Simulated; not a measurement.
Theory: DFT PBE, scalar-relativistic, plane waves, PAW. All cells share a 420 eV cutoff and Γ-centred k meshes spaced at most about 0.3 Å⁻¹ (about 0.25 or finer for metals, 2π included). Collinear spin in cells that started with moments and kept them past the coarse steps, no spin elsewhere.

All energies are static (0 K, no zero-point motion). All come from trial cells, and lower structures may exist.

Task: Order these relaxed structures of Al5VN6 by energy, lowest first, with the energy over the lowest of them.
A. Space group P4/mmm (No. 123), tetragonal, a = 2.866 Å, c = 12.439 Å. Al on a site of symmetry 4mm has 6 N at 2.03–2.12 Å, 8 Al at 2.87–2.89 Å and 4 V at 2.93 Å; around Al on a second site of symmetry 4mm lie 6 N at 2.03–2.04 Å; V is surrounded by 6 N at 2.03–2.14 Å, 4 V at 2.87 Å and 8 Al at 2.93 Å; N on a site of symmetry 4mm has 6 Al at 2.03–2.06 Å; 4 more sites not described.
B. Space group P-6m2 (No. 187), hexagonal, a = 2.824 Å, c = 15.513 Å. Around Al on a site of symmetry 3m lie 6 N at 2.08–2.09 Å; Al on a site of symmetry -6m2 has 6 N at 2.08 Å; V has 6 N at 2.09 Å and 2 Al at 2.60 Å; around N on its first site lie 6 Al at 2.08 Å; 3 more sites not described.
C. Space group P-3m1 (No. 164), trigonal, a = 2.869 Å, c = 14.269 Å. Around Al on a site of symmetry -3m lie 6 N at 2.03 Å; around Al on a site of symmetry 3m lie 6 N at 2.03 Å; V is surrounded by 6 N at 2.10 Å, 6 V at 2.87 Å and 6 Al at 2.94 Å; N on its first site has 6 Al at 2.03 Å; 3 more sites not described.

Result: C (0 meV/atom), A (26 meV/atom), B (485 meV/atom). Forms: C Al and V ordered on rock salt sites, P-3m1; A Al and V ordered on rock salt sites, P4/mmm; B Al and V ordered on tungsten carbide sites, P-6m2. Counting N atoms around Al and V (those within 1.25 times the shortest such distance or 1.15 times the sum of covalent radii): C has Al 6, V 6; A has Al 6, V 6; B has Al 6, V 6.

Trial moments died out on the coarse mesh in P-3m1 and P-6m2; another magnetic start might hold. Cells relaxed within their symmetry can be saddle points. Some structure types and database cells were kept out of the candidates from the start, so a known form may be missing.

Wall time of the runs with 12 atoms in the input, where recorded: PBE single point (2 runs), 8 to 12 s each; PBE cell relaxation (3 runs), 94 s to 4.5 min each. They ran on one thread of Intel Xeon Platinum 8488C (Sapphire Rapids). Launch command: `dft run input.yaml --threads 1 --pin off --max-ram 2560MiB --backend cpu --events-out ev --progress --plain --runs-dir out`. This isn't a like-for-like benchmark. The hosts were shared with other jobs. The program was a development build.
